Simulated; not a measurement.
System: EuCl2, 6 atoms in the cell.

```yaml
crystal:
  lattice:
    - [4.92146, 0.00000, 0.00000]
    - [0.00000, 4.92146, 0.00000]
    - [0.00000, 0.00000, 6.96000]
  atoms:
    - { symbol: Eu, position: [0.00000, 0.00000, 0.00000] }
    - { symbol: Eu, position: [0.50000, 0.50000, 0.50000] }
    - { symbol: Cl, position: [0.00000, 0.50000, 0.25000] }
    - { symbol: Cl, position: [0.50000, 0.00000, 0.25000] }
    - { symbol: Cl, position: [0.00000, 0.50000, 0.75000] }
    - { symbol: Cl, position: [0.50000, 0.00000, 0.75000] }
```
Lattice in Å, positions in fractions of it.

Method: r²SCAN, all-electron LAPW, scalar-relativistic with a first-order correction to Dirac's equation for the inner shells Cl 2p, Eu 4p, Eu 4d and those below them, point nucleus.

k-mesh 4×4×3 Γ-centred; Fermi–Dirac smearing of 0.05 eV; starting moments Eu1 7, Eu2 -7 μB; no spin–orbit coupling.

Question: How large is the gap on this mesh, is it direct, and where do the band edges lie (fractions of the reciprocal vectors of this cell)?

Answer: 1.60 eV, indirect from (-0.500, -0.500, 0.000) to (0.000, 0.000, 0.000); the smallest direct gap is 1.64 eV.

Question: List the levels near the gap for spin up at (0.000, 0.000, 0.000), (0.000, 0.250, 0.000), (0.000, 0.250, 0.333), (0.000, -0.500, 0.000), (0.250, 0.250, 0.333), (-0.500, -0.500, 0.000), in eV from the top of the valence band (v1 is the highest filled band, c1 the lowest empty one).

Answer: 
| k | v4 | v3 | v2 | v1 | c1 | c2 | c3 |
| --- | --- | --- | --- | --- | --- | --- | --- |
| (0.000, 0.000, 0.000) | -0.07 | -0.07 | -0.07 | -0.04 | 1.60 | 1.92 | 2.25 |
| (0.000, 0.250, 0.000) | -0.11 | -0.09 | -0.07 | -0.04 | 2.04 | 2.52 | 2.64 |
| (0.000, 0.250, 0.333) | -0.10 | -0.10 | -0.07 | -0.05 | 2.26 | 2.58 | 2.88 |
| (0.000, -0.500, 0.000) | -0.11 | -0.11 | -0.07 | -0.03 | 2.18 | 2.75 | 2.83 |
| (0.250, 0.250, 0.333) | -0.11 | -0.11 | -0.10 | -0.05 | 2.32 | 2.50 | 2.81 |
| (-0.500, -0.500, 0.000) | -0.11 | -0.11 | -0.09 | 0.00 | 1.67 | 1.75 | 3.34 |

Question: List the levels near the gap for spin down at (0.000, 0.000, 0.000), (0.000, 0.250, 0.000), (0.000, 0.250, 0.333), (0.000, -0.500, 0.000), (0.250, 0.250, 0.333), (-0.500, -0.500, 0.000), in eV from the top of the valence band (v1 is the highest filled band, c1 the lowest empty one).

Answer: 
```
                      k     v4     v3     v2     v1    c1    c2    c3
  (0.000, 0.000, 0.000)  -0.07  -0.07  -0.07  -0.04  1.60  1.92  2.25
  (0.000, 0.250, 0.000)  -0.11  -0.09  -0.07  -0.04  2.04  2.52  2.64
  (0.000, 0.250, 0.333)  -0.10  -0.10  -0.07  -0.05  2.26  2.58  2.88
 (0.000, -0.500, 0.000)  -0.11  -0.11  -0.07  -0.03  2.18  2.75  2.83
  (0.250, 0.250, 0.333)  -0.11  -0.11  -0.10  -0.05  2.32  2.50  2.81
(-0.500, -0.500, 0.000)  -0.11  -0.11  -0.09   0.00  1.67  1.75  3.34
```

A gap read on the mesh is an upper bound of this method's gap, since the mesh can miss a band edge. The cell is a model and need not be the structure known for this compound. Spin–orbit coupling is left out; with heavy elements it can shift the gap and split levels by tenths of an eV. With an open f shell the self-consistent state may not be the lowest one. Semilocal functionals give gaps that mostly lie well below measured ones.
